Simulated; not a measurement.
## Calculated with an electronic-structure code: Zn, settings compared

Input:

```yaml
crystal:
  lattice:
    - [0.0, 2.593049, 2.593049]
    - [2.593049, 0.0, 2.593049]
    - [2.593049, 2.593049, 0.0]
  atoms:
    - { symbol: Zn, position: [0.0, 0.0, 0.0] }
    - { symbol: Zn, position: [0.25, 0.25, 0.25] }
  symmetry: { tolerance: 0.0003 }
kpoints:
  mp_grid: { grid: [6, 6, 6], shift: [0, 0, 0] }
magnetization:
  spin_polarized: false
scf:
  occupations: { method: fermi_dirac }
hamiltonian:
  pseudopotentials: { kind: paw }
  xc: pbe
basis:
  ecutwfc: 420
output:
  forces: true
  stress: true
  eigenvalues: true
```

Launch command:

```bash
dft run input.yaml --threads 1 --pin off --max-ram 2560MiB --backend cpu --events-out ev --progress --plain --runs-dir out
```

Origin of the cell: a known structure type with other elements, at an estimated volume, so it need not be a known compound.

The smearing width isn't typed, so it takes its default of 0.1 eV.

Output of this run (shortened):

```
Pseudopotentials: kind: paw
Pseudopotential: Zn, paw, valence charge 12, recommended cutoff 420 eV (normal), Zn.paw
Functional definition: PBE
  exchange = pbe_x(kappa = kappa, mu = beta*pi^2/3)
  correlation = pbe_c(beta = beta)
Crystal: 2 atoms, lattice volume = 34.871 Å³
Basis set: ecut = 420 eV, 701 PW (Γ), exchange–correlation on 50×50×50 points (8 copies of the dense FFT grid, shifted against one another)
Bands: 16, of which v1, the nominal top of the filled ones, is band 12 counted from 1 (11 counted from 0)
Symmetry: 48 space group operations
Space group: Fd-3m (ITA 227), of the structure as read, at distance tolerance 9.8e-4 Å
k-points: 16 of 216
Initial density: superposition of atomic densities (neutral atoms: chi_scale 0, normalization atom), corrected by the library's trained network
Functional: x = pbe(κ = 0.804, μ = 0.219515), c = pbe(β = 0.066725)
SCF iter   1: F=—  HF=-6636.342827 eV  Δρ=2.25e-3  dr2=2.03e-3
SCF iter   2: F=—  HF=-6636.343030 eV  Δρ=9.69e-4  dr2=4.46e-4
SCF iter   3: F=—  HF=-6636.342909 eV  Δρ=6.90e-4  dr2=3.12e-4
SCF iter   4: F=—  HF=-6636.342846 eV  Δρ=3.63e-4  dr2=2.82e-5
SCF iter   5: F=—  HF=-6636.342849 eV  Δρ=7.33e-5  dr2=2.25e-6
SCF iter   6: F=—  HF=-6636.342850 eV  Δρ=3.75e-5  dr2=1.81e-7
SCF iter   7: F=-6636.342850 eV  HF=-6636.342850 eV  Δρ=8.11e-6  dr2=1.08e-8
SCF 1 converged in 7 iterations: F = -6636.342850 eV  dr2 = 1.08e-8
SCF converged after 7 iterations
Free energy (F): -6636.342850 eV
Harris-Foulkes:  -6636.342850 eV  (|F-HF|=1.05e-9)
Internal energy: -6636.293469 eV  (E = F + TS)
E sigma→0 (E₀):  -6636.318159 eV
Entropy (-TS):   -0.049381 eV (-24.691 meV/atom)
Fermi energy:    8.847350 eV
--- Per-component energies (eV) ---
  E_band       = 42.328962
  E_kinetic    = 265.203535
  E_local      = -3528.289300  (includes V_loc(G=0)·N_el)
  E_nonlocal   = 1217.397650
  E_hartree    = 1484.571925
  E_xc         = -277.528172
  E_vxc        = -107.702040  (∫ρ·V_xc dr)
  E_paw        = -3643.853838  (= ΣΔE_a)
  E_vpaw       = -773.421581  (= ΣTr[D̂ρ^β])
  E_aug_tail   = -0.000754  (compensation charges beyond the density's cutoff)
  E_ewald      = -2153.794514
  E_smearing   = -0.049381  (= −TS)
  Σ components = -6636.342850   (vs F -6636.342850, Δ=0.00e0)
--- Forces (eV/Å), atoms counted from 1 ---
  atom   1  Zn     0.000000     0.000000     0.000000
  atom   2  Zn     0.000000     0.000000     0.000000
  max |Σ_I F_I| component: 1.85e-17 eV/Å
--- Stress (GPa, compression-positive) ---
       22.828873      -0.000000      -0.000000
        0.000000      22.828873      -0.000000
       -0.000000       0.000000      22.828873
  P = ⅓ Tr σ = 22.8289 GPa (228.289 kbar)
```

The same input was run again with these changes:

1. `magnetization` { spin_polarized: false } → { spin_polarized: true } (starts: ferro); typed moments: Zn1 2, Zn2 1
2. `accuracy` default → medium
3. `accuracy` default → low
4. `kpoints.KSPACING` default → 60; `scf.max_iter` default → 50

```json
{"run": "base", "end": "converged", "SCF iterations": "7", "P (GPa)": "22.83", "max force component (eV/Å)": "0.000", "moment (μB)": "–", "ΔE(σ→0) (meV/atom)": "0"}
{"run": "1", "end": "converged", "SCF iterations": "17", "P (GPa)": "22.83", "max force component (eV/Å)": "0.000", "moment (μB)": "0.00", "ΔE(σ→0) (meV/atom)": "0.00"}
{"run": "2", "end": "converged", "SCF iterations": "7", "P (GPa)": "22.83", "max force component (eV/Å)": "0.000", "moment (μB)": "–", "ΔE(σ→0) (meV/atom)": "0.00"}
{"run": "3", "end": "converged", "SCF iterations": "7", "P (GPa)": "22.83", "max force component (eV/Å)": "0.000", "moment (μB)": "–", "ΔE(σ→0) (meV/atom)": "0.00"}
{"run": "4", "end": "input refused", "SCF iterations": "0", "P (GPa)": "–", "max force component (eV/Å)": "–", "moment (μB)": "–", "ΔE(σ→0) (meV/atom)": "–"}
```

Energies are compared only where functional, datasets, charge and starting cell are the same.

Caveats of the base run: the k mesh is coarse if the cell is a metal.

Run 1: a starting moment was lost.

The base run took 0.69 s on 1 thread of Arm Neoverse V2 (shared host), peak memory 0.26 GiB, from the program's own first density.
